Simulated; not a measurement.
Property card for GeCl2

The calculation used an electronic-structure code, DFT PBE+D3(BJ), scalar-relativistic, plane waves, PAW.

Settings: cutoff 420 eV, Γ-centred mesh 6×6×2 on the computed 6-atom cell, Gaussian smearing of 0.02 eV; no spin polarisation.

The structure is relaxed at this level of theory with its symmetry kept, and needn't be the ground state of this composition.

```
Ge Cl
1.0
     3.88077    0.00000    0.00000
    -1.94039    3.36085    0.00000
     0.00000    0.00000   13.23334
Ge Cl
2 4
Direct
  0.00000 0.00000 0.00000
  0.00000 0.00000 0.50000
  0.66667 0.33333 0.88721
  0.33333 0.66667 0.11279
  0.66667 0.33333 0.61279
  0.33333 0.66667 0.38721
```

* Space group: P6_3/mmc (No. 194)
* Volume per atom: 28.77 Å³
* Kohn–Sham band gap: 2.57 eV, indirect from K to Γ
* Orbital (Löwdin) character of the top 1 eV of the valence band: Cl 3p 72 %, Ge 4s 26 %
* Orbital (Löwdin) character of the lowest 1 eV of the conduction band: Ge 4p 77 %, Cl 3p 12 %, Cl 3s 8 %
* Electron masses at the edge by direction of the standard setting (m_e; one valley, along these axes only; no spin-orbit coupling): x: 0.37; y: 0.37; z: 2.4
* Hole masses at the edge by direction of the standard setting (m_e; one valley, along these axes only; no spin-orbit coupling): x: 2.6; y: 2.6; z: 2.4
* Bader charge by site (e): Ge (2 in the cell) 1.14, Cl (4 in the cell) -0.57

An atom lies near a switch of its D3 coefficient C6 between reference coordination numbers, so the dispersion energy changes steeply there and can make or shift the minimum.

The cell was found from a structure generator's guess, not taken from experiment. Kohn–Sham gaps at this level usually fall short of measured ones. Löwdin shares on free-atom orbitals overweight diffuse shells in the empty bands.

Wall time of the runs with 6 atoms in the input, where recorded: PBE+D3(BJ) cell relaxation, 17 s; PBE+D3(BJ) single point, 54 s. They ran on one thread of Arm Neoverse V2. Launch command: `dft run input.yaml --threads 1 --pin off --max-ram 2048MiB --backend cpu --events-out ev --progress --plain --runs-dir out`. The times give a sense of scale, and aren't a controlled comparison. The hosts were shared, so the times are rough. The program was a development build.
